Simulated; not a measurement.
The calculation used DFT PBE, scalar-relativistic, plane waves, PAW. Several structures of Sc2Si2Se were relaxed, and the powder pattern of one of them was computed from 10° to 70° in 2θ (λ = 1.5406 Å; lines under 1 % are left out).

Cu Kα1 powder pattern (kinematic, no thermal factors).
2θ (°) (relative intensity): 11.91 (25), 23.96 (11), 31.02 (99), 35.81 (30), 36.28 (1), 37.87 (100), 39.58 (99), 43.55 (8), 49.06 (17), 50.09 (12), 51.55 (41), 51.90 (11), 53.11 (3), 57.61 (4), 61.39 (26), 62.21 (5), 62.53 (2), 66.88 (38)

Problem. Which structure gives it?
A.

```
Sc Si Se
1.0
     3.74050    0.00000    0.00000
    -1.87025    3.23936    0.00000
     0.00000    0.00000    7.91074
Sc Si Se
2 2 1
Direct
  0.66667 0.33333 0.79380
  0.33333 0.66667 0.20620
  0.66667 0.33333 0.43357
  0.33333 0.66667 0.56643
  0.00000 0.00000 0.00000
```

B.

```
Sc Si Se
1.0
    -1.77147    1.77147    7.42144
     1.77147   -1.77147    7.42144
     1.77147    1.77147   -7.42144
Sc Si Se
2 2 1
Cartesian
  0.0000 0.0000 5.8362
  0.0000 0.0000 9.0067
  0.0000 1.7715 3.7107
  1.7715 0.0000 3.7107
  0.0000 0.0000 0.0000
```

C.

```
Sc Si Se
1.0
     1.96516    1.13458    7.02396
    -1.96516    1.13458    7.02396
     0.00000   -2.26917    7.02396
Sc Si Se
2 2 1
Cartesian
  0.0000 0.0000 8.7668
  0.0000 0.0000 12.3051
  0.0000 0.0000 3.6537
  0.0000 0.0000 17.4182
  0.0000 0.0000 0.0000
```

D.

```
Sc Si Se
1.0
     3.45892    0.00000    0.00000
    -1.72946    2.99551    0.00000
     0.00000    0.00000    9.78091
Sc Si Se
2 2 1
Direct
  0.33333 0.66667 0.81658
  0.33333 0.66667 0.18342
  0.00000 0.00000 0.38061
  0.00000 0.00000 0.61939
  0.66667 0.33333 0.00000
```

Solution. B. Its strongest line, at 2θ = 37.87°, has d = λ/(2 sin θ) = 2.374 Å and is the (1 1 2) reflection of the conventional I4/mmm cell with a = 3.543 Å, c = 14.843 Å. The others have their strongest lines at 29.8° (A); 33.8° (C); 31.2° (D).

The cells needn't be stable.
